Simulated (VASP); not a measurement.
## Nb: Nb into a neighbouring Nb vacancy

How hard is this move in Nb: Nb into a neighbouring Nb vacancy? Both ends are relaxed first, then a band of images between them.

Program: VASP 6.6.1. Level of theory: PBEsol; plane waves and PAW (Nb_pv). Results are calculated unless marked as measured.

Report form: the programs' logs are mostly left out.

## 1. The host crystal

The structure is cubic, space group Im-3m (No. 229). Conventional cell: a = 3.300 Å, b = 3.300 Å, c = 3.300 Å, α = 90.00°, β = 90.00°, γ = 90.00°. Nearest to Nb lie 8 Nb at 2.86 Å.

Coordinates:

```cif
data_structure
_symmetry_space_group_name_H-M 'P 1'
_symmetry_Int_Tables_number 1
_cell_length_a 2.8579
_cell_length_b 2.8579
_cell_length_c 2.8579
_cell_angle_alpha 109.471
_cell_angle_beta 109.471
_cell_angle_gamma 109.471
_cell_volume 17.97
loop_
_atom_site_label
_atom_site_type_symbol
_atom_site_fract_x
_atom_site_fract_y
_atom_site_fract_z
_atom_site_occupancy
Nb1 Nb 0.00000 0.00000 0.00000 1
```

## 2. Relax the host

The later steps need the crystal at this functional's own lattice; a raised cutoff keeps the stress reliable while the cell changes.

Contents of INCAR:

```
SYSTEM = Nb
PREC = Accurate
ENCUT = 350
EDIFF = 1E-06
NELM = 120
ISMEAR = 1
SIGMA = 0.15
LREAL = .FALSE.
ALGO = Normal
GGA = PS
NBANDS = 11
LASPH = .TRUE.
LORBIT = 11
LWAVE = .FALSE.
LCHARG = .FALSE.
KPAR = 6
IBRION = 2
NSW = 40
ISIF = 3
EDIFFG = -0.02
POTIM = 0.4
```

Contents of POSCAR:

```
Nb
1.0
   -1.6500000000      1.6500000000      1.6500000000
    1.6500000000     -1.6500000000      1.6500000000
    1.6500000000      1.6500000000     -1.6500000000
Nb
1
Direct
    0.0000000000      0.0000000000      0.0000000000
```

Contents of KPOINTS:

```
Automatic mesh
0
Gamma
14 14 14
0 0 0
```

Potentials, in the order of the species: Nb_pv (PBE family, release 64).

Launch:

```bash
> mpirun -np 6 vasp_std
```

Elapsed: 8.6 s, on 6 MPI ranks of Intel Xeon Platinum 8259CL at 2.50GHz (Skylake/Cascade Lake), shared host; peak memory 0.77 GiB.

This run has no spin polarisation. Its electron count is odd, so without a moment it is a metal by construction. The PAW data sets were made with PBE, which is usual practice but a small mismatch for other functionals. The run keeps the 48 symmetry operations of its start, so it cannot find a distortion of lower symmetry.

Step by step:

```csv
step,energy less that of the first step (eV),largest force (eV/Å),pressure (GPa),volume (Å³)
1,0.0000,0.0000,-2.31,17.97
2,0.0013,0.0000,3.22,17.43
3,-0.0017,0.0000,0.00,17.74
```

```csv
"conventional cell, symmetrised",before,after,change
a (Å),3.300,3.286,-0.4 %
b (Å),3.300,3.286,-0.4 %
c (Å),3.300,3.286,-0.4 %
volume (Å³/atom),17.97,17.74,-1.3 %
```

Final coordinates:

```xyz
1
Lattice="-1.6429 1.6429 1.6429 1.6429 -1.6429 1.6429 1.6429 1.6429 -1.6429" Properties=species:S:1:pos:R:3 pbc="T T T"
Nb    0.0000    0.0000    0.0000
```

Numbers from this step:

* electronic cycles: 24
* electrons: 11
* free energy (TOTEN): -10.82 eV
* energy at zero smearing: -10.82 eV
* Fermi energy: 4.981 eV
* metallic: yes

The run ended after 3 ionic steps, 0.002 eV below its first step, once forces and stress met EDIFFG = -0.02.

## 3. Relax the start

System of this step: Nb. The cell holds 53 atoms: 53 Nb. Its edges and angles: a = 9.857 Å, b = 9.857 Å, c = 9.857 Å, α = 90.0°, β = 90.0°, γ = 90.0°. It derives from Nb. Nearest the centre at fractional (0.083, 0.083, 0.083): Nb5 at 1.41 Å, Nb11 at 2.68 Å, Nb1 at 2.72 Å, Nb4 at 2.73 Å, Nb3 at 2.74 Å, Nb28 at 2.75 Å, Nb33 at 2.75 Å, Nb37 at 3.55 Å.

A path needs two true minima; the start is relaxed with symmetry off.

Contents of INCAR:

```
SYSTEM = Nb
PREC = Normal
ENCUT = 280
EDIFF = 1E-05
NELM = 120
ISMEAR = 1
SIGMA = 0.15
LREAL = Auto
ALGO = Fast
GGA = PS
NBANDS = 342
LASPH = .TRUE.
LORBIT = 11
LWAVE = .FALSE.
LCHARG = .FALSE.
KPAR = 6
IBRION = 2
NSW = 60
ISIF = 2
EDIFFG = -0.05
POTIM = 0.4
MAXMIX = 40
ISYM = 0
```

Contents of POSCAR:

```
Nb
1.0
    9.8574587496      0.0000000000      0.0000000000
    0.0000000000      9.8574587496      0.0000000000
    0.0000000000      0.0000000000      9.8574587496
Nb
53
Direct
    0.3340344961      0.0016669979      0.0006704306
    0.6640226643      0.0018368951      0.0009056585
   -0.0010894354      0.3345123757      0.0007396884
    0.0005967714      0.0000576665      0.3344425705
    0.1651724599      0.1663361354      0.1656884849
    0.3345483446      0.3334139263     -0.0005933715
    0.3317469032     -0.0005218226      0.3333498531
    0.4994408236      0.1692922193      0.1687092303
    0.6611659336      0.3295006756     -0.0003545987
    0.6658100759      0.0004334647      0.3337742622
    0.8376302597      0.1644104650      0.1659005362
    0.0041446212      0.6679787757      0.0013453029
   -0.0010428781      0.3299895198      0.3336731060
    0.1668878476      0.4975098003      0.1652804541
    0.3331871624      0.6647498408     -0.0001993820
    0.0001937275      0.0000722016      0.6656394412
    0.1678713343      0.1684747736      0.5006509757
    0.3316732092      0.3348177976      0.3323159514
    0.5017837470      0.4978254286      0.1685220479
    0.6666259595      0.6641330545     -0.0006368771
    0.3334431025      0.0005534719      0.6646738851
    0.4977532281      0.1670716078      0.4990530021
    0.6671444889      0.3348743380      0.3299880748
    0.8338494666      0.5024847113      0.1660630084
    0.6650215884      0.0015262429      0.6671808895
    0.8351510088      0.1659662515      0.4969935085
   -0.0002232031      0.6657621168      0.3349064037
    0.1670595324      0.8300244699      0.1642417758
    0.0017931377      0.3347125225      0.6653676638
    0.1666645388      0.5009040333      0.5009503552
    0.3351111590      0.6671870556      0.3331409341
    0.4994748179      0.8354753515      0.1620998623
    0.1663853461      0.1667336213      0.8304414136
    0.3340085857      0.3320119359      0.6684164986
    0.4997451836      0.5013576587      0.5024729368
    0.6674436004      0.6648898981      0.3302609012
    0.8368908103      0.8331075303      0.1652696232
    0.5002926862      0.1662783083      0.8350622622
    0.6667355043      0.3333612301      0.6652168413
    0.8342860496      0.4979023666      0.5013510367
    0.8364252813      0.1635732000      0.8283295503
    0.0012515979      0.6718361488      0.6646358698
    0.1641291045      0.8345283044      0.4982942427
    0.1656399812      0.4992936973      0.8344127232
    0.3325110070      0.6672304689      0.6663084948
    0.4982862295      0.8326844313      0.4980717146
    0.5000132184      0.4977197648      0.8311159375
    0.6696227264      0.6665587601      0.6665573038
    0.8343712000      0.8324794479      0.4995363199
    0.8341959263      0.5005729993      0.8309812124
    0.1683574526      0.8321353877      0.8311906331
    0.4981730077      0.8325409479      0.8366349961
    0.8309482644      0.8336581146      0.8289958577
```

Contents of KPOINTS:

```
Automatic mesh
0
Monkhorst-Pack
2 2 2
0 0 0
```

Launch:

```bash
> mpirun -np 6 vasp_std
```

Wall time 24 min (6 MPI ranks); peak memory 3.3 GiB; 2.1 h of CPU time.

Relaxation path:

```csv
step,energy less that of the first step (eV),largest force (eV/Å)
1,0.0000,0.6415
2,-0.1548,0.4277
3,-0.3213,0.3319
4,-0.3233,0.3235
5,-0.3818,0.2623
6,-0.4189,0.1577
7,-0.4206,0.1745
8,-0.4448,0.0898
9,-0.4507,0.0738
10,-0.4508,0.0778
11,-0.4539,0.0191
```

The atoms that moved most (Å):

```csv
atom,dx,dy,dz,length
Nb53,0.100,0.068,0.096,0.154
Nb51,-0.087,0.088,0.085,0.151
Nb33,-0.075,-0.069,0.098,0.141
Nb28,-0.071,0.099,-0.056,0.134
Nb41,0.038,-0.045,0.109,0.124
Nb5,-0.060,-0.071,-0.063,0.112
Nb37,0.038,0.064,-0.079,0.108
Nb11,0.024,-0.059,-0.076,0.099
```

Numbers from this step:

```yaml
electronic_cycles: 172
electrons: 583
free_energy_toten: -569.6484 eV
energy_at_zero_smearing: -569.6498 eV
fermi_energy: 4.846 eV
```

The run ended after 11 ionic steps, 0.454 eV below its first step, once the forces on the free atoms met EDIFFG = -0.05.

## 4. Relax the end

The end state is relaxed in the same way, so that both ends share their errors.

INCAR is that of step 3.

Contents of POSCAR:

```
Nb
1.0
    9.8574587496      0.0000000000      0.0000000000
    0.0000000000      9.8574587496      0.0000000000
    0.0000000000      0.0000000000      9.8574587496
Nb
53
Direct
    0.3333301541      0.0018251487     -0.0004801711
    0.6653897556      0.0004697175      0.0014205522
    0.0013465084      0.3373353259      0.0004243842
   -0.0012019530     -0.0002556018      0.3331862395
    0.0002206195     -0.0000609240      0.0003529631
    0.3299433114      0.3350165845     -0.0011661003
    0.3309530876      0.0012939464      0.3360060830
    0.5010003149      0.1669936461      0.1647752658
    0.6724928485      0.3351193080     -0.0023115383
    0.6650848434      0.0001764740      0.3301789075
    0.8336754710      0.1657352470      0.1691546722
    0.0019521353      0.6611656841      0.0000846112
   -0.0032817129      0.3355847006      0.3336744067
    0.1677793378      0.4978389466      0.1703764063
    0.3374319015      0.6645063309      0.0007564122
   -0.0013660771     -0.0000478215      0.6640987899
    0.1704549565      0.1647002785      0.4993992695
    0.3343508023      0.3320194842      0.3328477874
    0.4988564196      0.4997292187      0.1642917288
    0.6657780237      0.6662468974     -0.0006771035
    0.3334483527     -0.0005946811      0.6681948728
    0.4993442612      0.1663894155      0.4986512115
    0.6655984100      0.3307677780      0.3343859067
    0.8310152551      0.4984867167      0.1673955455
    0.6674834560     -0.0008118010      0.6625697369
    0.8341865213      0.1671933003      0.4971343908
    0.0015629223      0.6652441910      0.3310483872
    0.1668608967      0.8329712310      0.1670777747
   -0.0032579351      0.3370102041      0.6654439203
    0.1635428204      0.5012555816      0.4992801306
    0.3339924453      0.6659776282      0.3332121249
    0.5004986536      0.8318184340      0.1680437754
    0.1657132768      0.1649021406      0.8334896260
    0.3342362867      0.3328685495      0.6649166826
    0.5012574956      0.4964284329      0.4979084586
    0.6667468555      0.6639051854      0.3333901314
    0.8332220204      0.8351568049      0.1648106298
    0.4987300854      0.1673426658      0.8283471322
    0.6729564060      0.3319158265      0.6651858894
    0.8350804925      0.4999191844      0.4963896808
    0.8346053191      0.1684021603      0.8324204281
   -0.0005713447      0.6676526908      0.6648228238
    0.1675561222      0.8337376941      0.4986306154
    0.1638422027      0.4995422637      0.8315571711
    0.3353651150      0.6669590045      0.6682534540
    0.5002731372      0.8338667388      0.4984113575
    0.5013554151      0.5036210109      0.8327050019
    0.6654639743      0.6663464286      0.6656901873
    0.8319100876      0.8336137172      0.4994097515
    0.8362526934      0.5000004091      0.8339905249
    0.1685982434      0.8327231236      0.8362483575
    0.4987163138      0.8316933007      0.8325902066
    0.8331005808      0.8304901701      0.8332621288
```

KPOINTS is that of step 3.

Launch:

```bash
> mpirun -np 6 vasp_std
```

The job ended after 24 min (6 MPI ranks; peak memory 3.3 GiB; 2.1 h of CPU time).

The steps of the relaxation:

```csv
step,energy less that of the first step (eV),largest force (eV/Å)
1,0.0000,0.5986
2,-0.1624,0.5032
3,-0.3123,0.3983
4,-0.3229,0.3685
5,-0.3801,0.2998
6,-0.4268,0.1436
7,-0.4285,0.1654
8,-0.4490,0.0834
9,-0.4527,0.0605
10,-0.4529,0.0620
11,-0.4561,0.0214
```

The atoms that moved most (Å):

```csv
atom,dx,dy,dz,length
Nb13,0.106,-0.096,-0.083,0.165
Nb3,0.068,-0.108,0.062,0.142
Nb18,-0.085,-0.067,-0.071,0.129
Nb4,0.074,0.073,-0.072,0.127
Nb7,-0.060,0.049,-0.097,0.124
Nb6,-0.024,-0.090,0.079,0.122
Nb5,0.066,0.077,0.066,0.121
Nb1,-0.071,0.051,0.077,0.117
```

Numbers from this step:

```
electronic cycles       : 169
free energy (TOTEN)     : -569.6498 eV
energy at zero smearing : -569.6516 eV
```

The run ended after 11 ionic steps, 0.456 eV below its first step, once the forces on the free atoms met EDIFFG = -0.05.

(Part 1 of 2 ends here.)

[Lines on the potential files, build, host, timing and source positions are cut from VASP's logs without a mark.]

[Logs are printed without paths, hosts, clocks, repeated set-up lines and the standing remarks that a program may print on its own settings, such as how far it seeks lower states.]

[Hosts, paths, dates, database ids (printed as entryN), source tags and the programs' standing remarks are cut or masked in the printed files.]

[Runs that stopped without an error message from VASP are left out.]
